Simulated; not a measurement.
AlV5N6: balancing the decomposition

All numbers below come from DFT PBE, scalar-relativistic, plane waves, PAW. Settings: cutoff 420 eV, Γ-centred meshes spaced at most about 0.3 Å⁻¹, and about 0.25 Å⁻¹ or finer for metals (2π included), Gaussian smearing. Spin is collinear in cells that carry moments; the others ran without spin or lost their moments.

The zero of energy is the elements' standard structures at the same level (N₂ as a molecule); no fitted shifts are applied.

Temperature and zero-point effects are left out. The magnetic state reached may not be the lowest.

A trial structure of AlV5N6 (reached from: Al and V ordered on rock salt sites; relaxed: space group Pmmm (No. 47), a = 2.884 Å, b = 4.090 Å, c = 8.856 Å) has a formation energy of -0.981 eV/atom. At its composition the lowest mixture among the elements and 12 reference phases computed alike (others may be missing) consists of these:

```tsv
phase	source	ΔE_f (eV/atom)
AlN (P6_3mc)	COD	-1.368
VN (P-6m2)	Materials Project	-1.160
```

Problem. Write the balanced decomposition and find its energy per atom, per formula unit and per mole of formula units.

Solution. Balancing Al, V and N gives AlV5N6 → AlN + 5 VN. The left side holds 12 atoms, and the products take 2/12 (AlN) and 10/12 (VN) of them. The mixture therefore lies at 2/12 × (-1.368) + 10/12 × (-1.160) = -1.195 eV/atom. The reaction energy is -1.195 − (-0.981) = -0.214 eV/atom. Times 12 atoms that is -2.568 eV per AlV5N6, and times 96.485 it is -248 kJ per mole of AlV5N6. Decomposition is downhill, so the trial structure is unstable against this mixture.
